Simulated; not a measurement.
Level of theory: DFT PBE, scalar-relativistic, plane waves, PAW. All cells share a 420 eV cutoff and Γ-centred k meshes spaced about 0.3 Å⁻¹ or finer (0.25 for metals, 2π included). No spin polarisation.

All energies are static (0 K, no zero-point motion).

Two relaxed structures of Sb₂TeO₄:

A.

```yaml
crystal:
  lattice:
    - [6.12742, 0.00000, 0.00000]
    - [-3.06371, 5.30650, 0.00000]
    - [0.00000, 0.00000, 4.06415]
  atoms:
    - { symbol: Sb, position: [0.33333, 0.66667, 0.22615] }
    - { symbol: Sb, position: [0.66667, 0.33333, 0.77385] }
    - { symbol: Te, position: [0.00000, 0.00000, 0.50000] }
    - { symbol: O, position: [0.50000, 0.00000, 0.00000] }
    - { symbol: O, position: [0.00000, 0.50000, 0.00000] }
    - { symbol: O, position: [0.50000, 0.50000, 0.00000] }
    - { symbol: O, position: [0.00000, 0.00000, 0.00000] }
```

B.

```yaml
crystal:
  lattice:
    - [4.61293, -1.97031, 0.00000]
    - [4.61293, 1.97031, 0.00000]
    - [-2.70963, 0.00000, 7.44519]
  atoms:
    - { symbol: Sb, position: [0.78831, 0.78831, 0.34247] }
    - { symbol: Sb, position: [0.21169, 0.21169, 0.65753] }
    - { symbol: Te, position: [0.00000, 0.00000, 0.00000] }
    - { symbol: O, position: [0.76403, 0.76403, 0.59694] }
    - { symbol: O, position: [0.23597, 0.23597, 0.40305] }
    - { symbol: O, position: [0.56816, 0.56816, 0.17689] }
    - { symbol: O, position: [0.43184, 0.43184, 0.82310] }
```

Question: Which would you expect to be lower, and how large is the difference?

Answer: B is lower, by 175 meV/atom. A has space group P-3m1 (No. 164), 18.9 Å³/atom and no gap on its mesh; B has space group C2/m (No. 12), 19.3 Å³/atom and no gap. Counting O atoms around Sb and Te (those within 1.25 times the shortest such distance or 1.15 times the sum of covalent radii, 1.27 where that leaves under three), A has Sb 3, Te 2 and B has Sb 4, Te 4. In A, Sb is surrounded by 3 O at 1.99 Å; Te has 2 O at 2.03 Å; around O on a site of symmetry 2/m lie 2 Sb at 1.99 Å; 1 more site not described. In B, Sb has 4 O at 2.01–2.12 Å; around Te lie 4 O at 2.37 Å; O on its first site is surrounded by 3 Sb at 2.10–2.12 Å, 2 O at 2.46 Å and 2 O at 2.76 Å; 1 more site not described. Both come from trial cells of a structure search, whose lowest cell (C2/m, 19.1 Å³/atom) lies 12 meV/atom below the lower of the two.

No dispersion correction is applied, so the spacing and binding between layers, chains or molecules are poorly described (P-3m1, C2/m), and this can change margins and order among such cells. These runs have no spin–orbit coupling, which can matter for Sb and Te. The zero gap of C2/m may come from the functional, which often closes small gaps. Cells relaxed within their symmetry can be saddle points. Some types were kept out of the candidates beforehand, so the set may lack a known form.

Cost: 3 of the runs behind this (PBE cell relaxation; inputs of 7 atoms) needed 23 s to 2 min of wall time each, on 1 to 4 threads of Arm Neoverse V2. Launch command of the longest: `dft run input.yaml --threads 1 --pin off --max-ram 2560MiB --backend cpu --events-out ev --progress --plain --runs-dir out`. The hosts were shared, so the times are rough. The program was a development build.
